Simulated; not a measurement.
# The perfect (4,1) C nanotube, part 2 of 4

What gap, if any, does the (4,1) C nanotube have, and how does it change with the functional and under strain?

DFT PBE, plane waves, PAW; relaxation of a wire's period (the session's first sound run).

So far. Step 2 (Relaxing the period): The cell's length comes to 6.501 Å with spin left out.

### 3. The perfect wire

This step: DFT PBE, plane waves, PAW; channels and complex bands of a perfect wire.

At the relaxed period the Bloch states of the perfect wire are found at each energy: those that move forward count the open channels, and those that decay describe how a disturbance dies away inside the wire itself. An energy step of 0.035 eV is under the 0.039 eV that the program asks for its thermal average at 300 K.

input.yaml reads:

```yaml
crystal:
  lattice:
    - [10.388, 0.0, 0.0]
    - [0.0, 10.378, 0.0]
    - [0.0, 0.0, 6.5008323855]
  atoms:
    - { symbol: C, position: [0.409339535, 0.657144124, 0.99876104] }
    - { symbol: C, position: [0.68127666, 0.499981494, 0.001232433] }
    - { symbol: C, position: [0.326738779, 0.446493995, 0.070193176] }
    - { symbol: C, position: [0.540329079, 0.676905042, 0.072662977] }
    - { symbol: C, position: [0.336642381, 0.578721068, 0.144095224] }
    - { symbol: C, position: [0.513524568, 0.319014888, 0.141623909] }
    - { symbol: C, position: [0.386946282, 0.358100103, 0.215527683] }
    - { symbol: C, position: [0.679248837, 0.472922578, 0.213052981] }
    - { symbol: C, position: [0.566235129, 0.668904865, 0.284476937] }
    - { symbol: C, position: [0.613024505, 0.358102663, 0.286957035] }
    - { symbol: C, position: [0.350196997, 0.602221691, 0.355901481] }
    - { symbol: C, position: [0.663323251, 0.578729185, 0.358381524] }
    - { symbol: C, position: [0.367076195, 0.376555448, 0.427328617] }
    - { symbol: C, position: [0.459634325, 0.676901673, 0.429804983] }
    - { symbol: C, position: [0.318688597, 0.499980668, 0.501232433] }
    - { symbol: C, position: [0.590625721, 0.342818038, 0.49876104] }
    - { symbol: C, position: [0.459636178, 0.32305712, 0.572662977] }
    - { symbol: C, position: [0.673226477, 0.553468167, 0.570193176] }
    - { symbol: C, position: [0.486440689, 0.680947274, 0.641623909] }
    - { symbol: C, position: [0.663322875, 0.421241094, 0.644095224] }
    - { symbol: C, position: [0.32071642, 0.527039584, 0.713052981] }
    - { symbol: C, position: [0.613018975, 0.641862059, 0.715527683] }
    - { symbol: C, position: [0.386940752, 0.641859499, 0.786957035] }
    - { symbol: C, position: [0.433730127, 0.331057297, 0.784476937] }
    - { symbol: C, position: [0.336642005, 0.421232976, 0.858381524] }
    - { symbol: C, position: [0.64976826, 0.397740471, 0.855901481] }
    - { symbol: C, position: [0.540330931, 0.323060489, 0.929804983] }
    - { symbol: C, position: [0.632889062, 0.623406713, 0.927328617] }
kpoints:
  mp_grid: { grid: [1, 1, 13] }
  band_path: { path: ["Γ", Z], npoints: 50 }
scf:
  occupations: { method: fermi_dirac, width: 0.05 }
hamiltonian:
  xc: pbe
output:
  transmission:
    e_range: [-2, 2]
    de: 0.035
    kmesh: [1, 1]
    reduced_basis: true
    leads: [[0, 0]]
  dos: { e_range: [-5, 4] }
  write_potential: true
  write_density: true
  volumetric_format: npy
  elf: true
```

On the command line:

```
dft run input.yaml --threads 8 --pin off --max-ram 16384MiB --backend cpu --events-out ev --progress --plain --runs-dir out
```

Numbers of over 12 decimals in the logs are rounded to 6 here.

Log:

```text
[...]
Crystal: 28 atoms, lattice volume = 700.833 Å³
Basis set: ecut = 420 eV, 13753 PW (Γ)
Bands: 84, of which v1, the nominal top of the filled ones, is band 56 counted from 1 (55 counted from 0)
Symmetry: 2 space group operations
[...]
k-points: 7 of 13 (time reversal used)
[...]
SCF iter   1: F=—  HF=-7009.859562 eV  |F-HF|=—  |Δ(HF+E_count)|=         —  Δρ=6.52e-3  dr2=1.89e-1  ethr=1.77e-3  ⟨swp⟩=12.3  Hψ=3745  notcnv=0  defer=88
[...]
SCF iter   6: F=-7009.842866 eV  HF=-7009.842865 eV  |F-HF|=7.40e-8  |Δ(HF+E_count)|=   2.17e-6  Δρ=3.04e-6  dr2=3.95e-8  ethr=8.93e-11  ⟨swp⟩=22.1  Hψ=4317  notcnv=0
SCF 1 converged in 6 iterations: F = -7009.842866 eV  dr2 = 3.95e-8
[...]
NSCF: frozen V_eff on 51 k-points
transmission: 12 of 12 steps passed
WARN: The output density's exchange-correlation potential varies sharply where the density is thin. Do not read a vacuum level from v_tot or v_xc, or from such a field of the output density. On a cell that repeats whose density bears no net charge and no dipole along the vacuum's axis use v_es (v_loc + v_h of the components); under efield.dipole_correction with no amplitude use v_es + v_field, which holds any externa [...]
SCF converged after 6 iterations
Free energy (F): -7009.842866 eV
[...]
Internal energy: -7009.818691 eV  (E = F + TS)
E sigma→0 (E₀):  -7009.830778 eV
Entropy (-TS):   -0.024175 eV (-0.863 meV/atom)
Fermi energy:    -0.787571 eV
[...]
--- Band table (eV; the first three rows and the last of 7) ---
  k-point 0: bands = [... 52 lower, -3.1967, -2.0858, -1.1413, -1.1408, 0.7351, 0.7428, 0.7754, 0.7768, ... 24 higher]
  k-point 1: bands = [... 52 lower, -3.1802, -2.1091, -1.4072, -0.8706, 0.2885, 0.5114, 0.7912, 1.0395, ... 24 higher]
  k-point 2: bands = [... 52 lower, -3.0672, -2.1758, -1.6636, -0.6075, -0.1656, 0.2413, 0.5268, 1.3040, ... 24 higher]
  k-point 6: bands = [... 52 lower, -2.5295, -2.5029, -1.4713, -1.1868, -1.0664, -0.9288, 0.7272, 1.0187, ... 24 higher]
--- Transmission ---
  basis      : 949 plane waves across, 12 finite elements along
  points     : 1, standing for a mesh of 1 x 1
  filling    : by the input's occupations and mesh, since the crystals that have channels conduct as metals do. If one of these is a semiconductor, that mesh has misplaced its level
  energies   : 115 from -2.000000 to 1.990000 eV about the Fermi level, 0.035000 eV apart; the leads are filled to 0.000000 eV, and channels, transmission and decay are at -0.005000 eV
  crystal 0  : C28, at the sites [0, 0], period 6.5008 Å: whole cells are its period
    offset         : up to 0.0000 Å between an atom of the period and one for which it stands
    filled         : 9.9 meV over the level at which it is neutral
    channels       : 4.000000e0 a spin
    conductance    : 2.8748e14 S/m² at 300 K; may be off by some 0.0 % by where its bands' edges are placed, 0.0 % from the distance to neutral
```

The job ended after 25 min (8 threads of Arm Neoverse V1, shared host; peak memory 11 GiB).

This step gave:

```yaml
energy_at_zero_smearing: -7009.8308 eV
channels_at_the_energy_nearest_the_fermi_level_one_spin: 4
conductance_of_the_lead_as_this_run_defines_it: 4.000 G₀
band_gap: 0 eV
```

Table of open channels of the lead, one spin by energy, zero at the Fermi level:

energy (eV), open channels of the lead, one spin and a bar from the least value:
```
   -2.000       5.00 ##############################
   -1.895       5.00 ##############################
   -1.790       5.00 ##############################
   -1.685       5.00 ##############################
   -1.615       5.00 ##############################
   -1.510       3.00 ##########
   -1.405       3.00 ##########
   -1.300       3.00 ##########
   -1.195       2.00 
   -1.090       2.00 
   -0.985       2.00 
   -0.915       2.00 
   -0.810       2.00 
   -0.705       2.00 
   -0.600       2.00 
   -0.495       2.00 
   -0.390       4.00 ####################
   -0.285       4.00 ####################
   -0.215       4.00 ####################
   -0.110       4.00 ####################
   -0.005       4.00 ####################
    0.100       4.00 ####################
    0.205       4.00 ####################
    0.310       4.00 ####################
    0.415       4.00 ####################
    0.485       2.00 
    0.590       2.00 
    0.695       2.00 
    0.800       2.00 
    0.905       2.00 
    1.010       2.00 
    1.115       4.00 ####################
    1.185       4.00 ####################
    1.290       4.00 ####################
    1.395       4.00 ####################
    1.500       4.00 ####################
    1.605       4.00 ####################
    1.710       4.00 ####################
    1.815       4.00 ####################
    1.885       4.00 ####################
```

The slowest values at each energy, most degenerate partners merged, listed up to 1.5 1/Å. Im kz of the slowest decaying states against energy, zero at the Fermi level:

```
energy (eV)  decay 1 (Å⁻¹)  decay 2 (Å⁻¹)  decay 3 (Å⁻¹)  decay 4 (Å⁻¹)
     -2.000          0.223          0.357          0.376          0.458
     -1.790          0.260          0.390          0.390          0.464
     -1.615          0.284          0.400          0.415          0.468
     -1.405         0.0527          0.310          0.412          0.442
     -1.195         0.0803          0.151          0.331          0.422
     -0.985         0.0872          0.248          0.350          0.431
     -0.810         0.0814          0.296          0.364          0.438
     -0.600         0.0553          0.334          0.378          0.445
     -0.390          0.360          0.391          0.452          0.491
     -0.215          0.375          0.400          0.457          0.493
     -0.005          0.387          0.410          0.462          0.494
      0.205          0.392          0.419          0.466          0.495
      0.415          0.393          0.426          0.470          0.496
      0.590         0.0592          0.390          0.431          0.473
      0.800         0.0642          0.383          0.436          0.475
      1.010        0.00696          0.373          0.440          0.477
      1.185          0.361          0.442          0.479          0.494
      1.395          0.342          0.444          0.480          0.492
      1.605          0.319          0.444          0.480          0.490
      1.815          0.290          0.443          0.480          0.487
```

Electronic bands along the path, in eV, zero at the Fermi level:

```
  point  band 53  band 54  band 55  band 56  band 57  band 58  band 59  band 60
      Γ    -2.41    -1.30    -0.35    -0.35     1.52     1.53     1.56     1.56
halfway    -1.84    -1.52    -1.18     0.07     0.42     0.68     1.04     2.43
      Z    -1.83    -1.83    -0.48    -0.48    -0.28    -0.28     1.66     1.66
```

Electrostatic potential energy in the cb plane at fractional x = 0.337, with atoms of C within 0.2 Å of it. With pseudopotentials it is smooth inside the atoms' cores, unlike the true potential.

Ten even steps from '_' (-60 eV) to '@' (4 eV), each cell a mean:
```
@@@@@@@@@@@@@@@@@@@@@@@@@@@@@@@@@@@@
@@@@@@@@@@@@@@@@@@@@@@@@@@@@@@@@@@@@
@@@@@@@@@@@@@@@@@@@@@@@@@@@@@@@@@@@@
@@@@@@@@@@@@@@@@@@@@@@@@@@@@@@@@@@@@
@@@@@@@@@@@@@@@@@@@@@@@@@@@@@@@@@@@@
@@@@@@@@@@@@@@@@@@@@@@@@@@@@@@@@@@@@
@@@@@@@@@@@@@@@@@@@@@@@@@@@@@@@@@@@@
%%%%@@@@@@%%%%%%@@@@@@@@@@##**##%%%%
####++**##++..--##@@@@@@%%**==**%%%%
%%==____==::__..**%%@@%%##****##%%%%
%%==__..++**==++++++##**....++%%@@@@
##**++##%%%%%%**..__--++____==%%%%%%
::__::##@@@@%%##--..==##**++++--==##
::__::##%%%%%%++++**%%@@%%##::____++
##++****++##++....**%%@@@@%%++..--##
@@@@%%++==##**----##@@@@@@@@%%##%%@@
@@@@@@%%%%%%@@%%%%@@@@@@@@@@@@@@@@@@
@@@@@@@@@@@@@@@@@@@@@@@@@@@@@@@@@@@@
@@@@@@@@@@@@@@@@@@@@@@@@@@@@@@@@@@@@
@@@@@@@@@@@@@@@@@@@@@@@@@@@@@@@@@@@@
@@@@@@@@@@@@@@@@@@@@@@@@@@@@@@@@@@@@
@@@@@@@@@@@@@@@@@@@@@@@@@@@@@@@@@@@@
@@@@@@@@@@@@@@@@@@@@@@@@@@@@@@@@@@@@
@@@@@@@@@@@@@@@@@@@@@@@@@@@@@@@@@@@@
```
Columns run along c (6.5 Å; values clipped at the 3rd and 97th percentile), rows up along b (10.4 Å). Atoms in or near the plane, at fractional coordinates: C at (0.07, 0.45), C at (0.14, 0.58), C at (0.36, 0.60), C at (0.50, 0.50), C at (0.71, 0.53), C at (0.86, 0.42).

ELF in the cb plane at fractional x = 0.337, with atoms of C within 0.2 Å of it. It is the smooth field of the valence electrons, not physical close to the nuclei.

Values, 13 rows by 16 columns, each cell a mean:
```
0.00 0.00 0.00 0.00 0.00 0.00 0.00 0.00 0.00 0.00 0.00 0.00 0.00 0.00 0.00 0.00
0.04 0.02 0.00 0.00 0.00 0.01 0.03 0.03 0.01 0.01 0.01 0.01 0.01 0.02 0.02 0.04
0.32 0.20 0.05 0.01 0.02 0.11 0.20 0.15 0.06 0.02 0.05 0.13 0.20 0.21 0.23 0.29
0.63 0.55 0.26 0.09 0.19 0.48 0.64 0.48 0.14 0.04 0.20 0.52 0.64 0.65 0.65 0.62
0.73 0.84 0.60 0.59 0.68 0.53 0.58 0.60 0.21 0.05 0.31 0.71 0.73 0.63 0.60 0.51
0.49 0.61 0.27 0.60 0.80 0.48 0.64 0.81 0.52 0.51 0.57 0.58 0.74 0.57 0.17 0.13
0.56 0.60 0.72 0.44 0.16 0.23 0.59 0.57 0.37 0.73 0.72 0.46 0.73 0.72 0.46 0.55
0.63 0.44 0.79 0.67 0.43 0.51 0.58 0.74 0.73 0.34 0.12 0.32 0.65 0.36 0.36 0.83
0.20 0.50 0.75 0.66 0.72 0.82 0.64 0.59 0.64 0.30 0.08 0.29 0.72 0.83 0.64 0.30
0.02 0.18 0.50 0.60 0.54 0.44 0.40 0.43 0.39 0.21 0.14 0.27 0.50 0.56 0.34 0.06
0.00 0.03 0.12 0.17 0.11 0.05 0.04 0.05 0.07 0.07 0.08 0.13 0.20 0.19 0.08 0.01
0.00 0.00 0.01 0.01 0.01 0.00 0.00 0.00 0.01 0.01 0.02 0.02 0.03 0.02 0.01 0.00
0.00 0.00 0.00 0.00 0.00 0.00 0.00 0.00 0.00 0.00 0.00 0.00 0.00 0.00 0.00 0.00
```
Columns run along c (6.5 Å), rows up along b (10.4 Å). Atoms in or near the plane, at fractional coordinates: C at (0.07, 0.45), C at (0.14, 0.58), C at (0.36, 0.60), C at (0.50, 0.50), C at (0.71, 0.53), C at (0.86, 0.42).

Valence density in the cb plane at fractional x = 0.337, with atoms of C within 0.2 Å of it. It is the smooth field of the valence electrons, not physical close to the nuclei.

Ten even steps from '_' (0.0 e/Å³) to '@' (1.9 e/Å³), each cell a mean:
```
____________________________________
____________________________________
____________________________________
____________________________________
____________________________________
____________________________________
....______________________..........
--::::....::--::..______..--==--::::
==++++++++**##**--..__..::++**==--::
--##@@@@@@@@@@%%++::..::++##**--....
::**@@%%##****%%%%**++**%%@@**::....
==##%%++::..::**%%@@@@@@@@@@##--::::
%%@@%%==..__..==%%%%**==++##%%##****
@@@@@@++--::--**%%**--....==%%@@@@@@
==++####++==**##%%++..____::**%%##++
..::--++++++++**++--..____..--==::..
____..::::::::::::..______......____
____________________________________
____________________________________
____________________________________
____________________________________
____________________________________
____________________________________
____________________________________
```
Columns run along c (6.5 Å), rows up along b (10.4 Å). Atoms in or near the plane, at fractional coordinates: C at (0.07, 0.45), C at (0.14, 0.58), C at (0.36, 0.60), C at (0.50, 0.50), C at (0.71, 0.53), C at (0.86, 0.42).

By hand: the program gives 2.8748 × 10^14 S/m² over the cell's cross-section of 107.81 Å² = 1.078 × 10^-18 m², so one cell conducts 3.099 × 10^-4 S. Divided by G0 = 2e²/h = 7.748 × 10^-5 S this is 4.00 G0, a resistance of 3.23 kΩ.

At the computed energy nearest the Fermi level there are 4 channels a spin, and the thermal average gives 4.00 G₀.

### 4. Another level of theory, level LDA, cutoff 420 eV

This step: DFT LDA, plane waves, PAW; bands of a perfect wire at the PBE geometry.

The atoms stay at the PBE geometry and the functional changes. At fixed atoms LDA and the gradient-corrected functionals usually give like bands; this run checks that. Against the first PBE run of this kind, the mesh along the wire has 10 points against 13.

Edit input.yaml of step 3 so:

```diff
@@ -35,3 +35,3 @@
 kpoints:
-  mp_grid: { grid: [1, 1, 13] }
+  mp_grid: { grid: [1, 1, 10] }
   band_path: { path: ["Γ", Z], npoints: 50 }
@@ -40,14 +40,2 @@
 hamiltonian:
-  xc: pbe
-output:
-  transmission:
-    e_range: [-2, 2]
-    de: 0.035
-    kmesh: [1, 1]
-    reduced_basis: true
-    leads: [[0, 0]]
-  dos: { e_range: [-5, 4] }
-  write_potential: true
-  write_density: true
-  volumetric_format: npy
-  elf: true
+  xc: lda
```

Log:

```text
[...]
Crystal: 28 atoms, lattice volume = 700.833 Å³
Basis set: ecut = 420 eV, 13753 PW (Γ)
Bands: 84, of which v1, the nominal top of the filled ones, is band 56 counted from 1 (55 counted from 0)
Symmetry: 2 space group operations
[...]
k-points: 6 of 10 (time reversal used)
[...]
SCF iter   1: F=—  HF=-6786.321320 eV  |F-HF|=—  |Δ(HF+E_count)|=         —  Δρ=6.67e-3  dr2=1.96e-1  ethr=1.77e-3  ⟨swp⟩=11.3  Hψ=3113  notcnv=0  defer=89
[...]
SCF iter   7: F=-6786.267708 eV  HF=-6786.267708 eV  |F-HF|=2.62e-9  |Δ(HF+E_count)|=   2.34e-7  Δρ=6.39e-7  dr2=3.45e-9  ethr=8.93e-11  ⟨swp⟩=24.0  Hψ=3141  notcnv=0
SCF 1 converged in 7 iterations: F = -6786.267708 eV  dr2 = 3.45e-9
[...]
SCF converged after 7 iterations
Free energy (F): -6786.267708 eV
[...]
Internal energy: -6786.230962 eV  (E = F + TS)
E sigma→0 (E₀):  -6786.249335 eV
Entropy (-TS):   -0.036746 eV (-1.312 meV/atom)
Fermi energy:    -1.046275 eV
[...]
--- Band table (eV; the first three rows and the last of 6) ---
  k-point 0: bands = [... 52 lower, -3.4629, -2.3342, -1.4026, -1.4021, 0.4693, 0.4762, 0.5317, 0.5331, ... 24 higher]
  k-point 1: bands = [... 52 lower, -3.4351, -2.3743, -1.7457, -1.0531, -0.1102, 0.1879, 0.4382, 0.8748, ... 24 higher]
  k-point 2: bands = [... 52 lower, -3.1084, -2.4846, -2.0713, -0.7334, -0.6961, -0.1676, 0.1072, 1.2207, ... 24 higher]
  k-point 5: bands = [... 52 lower, -2.8774, -2.8774, -1.5225, -1.5225, -1.3150, -1.3150, 0.5997, 0.5997, ... 24 higher]
```

Wall time 48 s (8 threads); peak memory 3.5 GiB; 6.3 min of CPU time.

Numbers from this step:

```yaml
energy_at_zero_smearing: -6786.2493 eV
```

Electronic bands along the path, in eV, zero at the Fermi level:

```
  point  band 53  band 54  band 55  band 56  band 57  band 58  band 59  band 60
      Γ    -2.42    -1.29    -0.36    -0.36     1.52     1.52     1.58     1.58
halfway    -1.84    -1.51    -1.18     0.07     0.41     0.69     1.03     2.44
      Z    -1.83    -1.83    -0.48    -0.48    -0.27    -0.27     1.65     1.65
```

Bands cross the Fermi level, as under PBE at the relaxed period.

### 5. Another level of theory, level PBEsol, cutoff 420 eV

This step: DFT PBEsol, plane waves, PAW; bands of a perfect wire at the PBE geometry.

The atoms stay at the PBE geometry and the functional changes. At fixed atoms LDA and the gradient-corrected functionals usually give like bands; this run checks that. Against the first PBE run of this kind, the mesh along the wire has 10 points against 13.

Edit input.yaml of step 4 so:

```diff
@@ -40,2 +40,2 @@
 hamiltonian:
-  xc: lda
+  xc: pbesol
```

Log:

```text
[...]
Crystal: 28 atoms, lattice volume = 700.833 Å³
Basis set: ecut = 420 eV, 13753 PW (Γ)
Bands: 84, of which v1, the nominal top of the filled ones, is band 56 counted from 1 (55 counted from 0)
Symmetry: 2 space group operations
[...]
k-points: 6 of 10 (time reversal used)
[...]
--- Band table (eV; the first three rows and the last of 6) ---
  k-point 0: bands = [... 52 lower, -3.2488, -2.1247, -1.1844, -1.1840, 0.6825, 0.6895, 0.7222, 0.7235, ... 24 higher]
  k-point 1: bands = [... 52 lower, -3.2211, -2.1645, -1.5298, -0.8318, 0.0969, 0.3787, 0.6702, 1.0651, ... 24 higher]
  k-point 2: bands = [... 52 lower, -2.9129, -2.2740, -1.8569, -0.5074, -0.4943, 0.0237, 0.3298, 1.4112, ... 24 higher]
  k-point 5: bands = [... 52 lower, -2.6643, -2.6643, -1.3123, -1.3123, -1.1218, -1.1218, 0.8304, 0.8304, ... 24 higher]
[key lines of the parts left out:]
SCF converged after 7 iterations
Free energy (F): -6890.892110 eV
Fermi energy:    -0.832303 eV
```

It took 48 s on 8 threads; peak memory 3.5 GiB; 6.4 min of CPU time.

Bands cross the Fermi level, as under PBE at the relaxed period.

### 6. Levels at the same atoms, level r2SCAN, cutoff 500 eV

This step: DFT r2SCAN, plane waves, PAW; bands of a perfect wire at the PBE geometry.

The atoms stay at the PBE geometry and the functional changes. r2SCAN also reads the kinetic-energy density; it often gives larger moments and wider gaps than PBE, at a higher cost. Against the first PBE run of this kind, the cutoff is 500 eV against 420 and the mesh along the wire has 10 points against 13.

Edit input.yaml of step 5 so:

```diff
@@ -40,2 +40,2 @@
 hamiltonian:
-  xc: pbesol
+  xc: r2scan
```

Log:

```text
[...]
Crystal: 28 atoms, lattice volume = 700.833 Å³
Basis set: ecut = 500 eV, 17779 PW (Γ), exchange–correlation on 320×320×192 points (64 copies of the dense FFT grid, shifted against one another)
Bands: 84, of which v1, the nominal top of the filled ones, is band 56 counted from 1 (55 counted from 0)
Symmetry: 2 space group operations
[...]
k-points: 6 of 10 (time reversal used)
[...]
--- Band table (eV; the first three rows and the last of 6) ---
  k-point 0: bands = [... 52 lower, -3.4111, -2.2457, -1.2259, -1.2255, 0.7892, 0.7961, 0.8112, 0.8126, ... 24 higher]
  k-point 1: bands = [... 52 lower, -3.3817, -2.2866, -1.5936, -0.8498, 0.1676, 0.4481, 0.7619, 1.1728, ... 24 higher]
  k-point 2: bands = [... 52 lower, -3.0476, -2.3993, -1.9411, -0.5032, -0.4576, 0.0724, 0.3963, 1.5367, ... 24 higher]
  k-point 5: bands = [... 52 lower, -2.7961, -2.7961, -1.3549, -1.3549, -1.1337, -1.1337, 0.9341, 0.9341, ... 24 higher]
[key lines of the parts left out:]
SCF converged after 7 iterations
Free energy (F): -7028.867169 eV
Fermi energy:    -0.843133 eV
```

Run time: 76 s. Hardware: 8 threads; peak memory 5.2 GiB.

The electronic bands at the labelled points (eV, zero at the Fermi level):

```
  point  band 53  band 54  band 55  band 56  band 57  band 58  band 59  band 60
      Γ    -2.57    -1.40    -0.38    -0.38     1.63     1.64     1.65     1.66
halfway    -1.96    -1.63    -1.26     0.08     0.45     0.72     1.10     2.56
      Z    -1.95    -1.95    -0.51    -0.51    -0.29    -0.29     1.78     1.78
```

Bands cross the Fermi level, as under PBE at the relaxed period.

[end of part 2 of 4]

[Logs are printed without paths, hosts, clocks, repeated set-up lines and the standing remarks that a program may print on its own settings, such as how far it seeks lower states.]

[Hosts, paths, dates, database ids (printed as entryN), source tags and the programs' standing remarks are cut or masked in the printed files.]
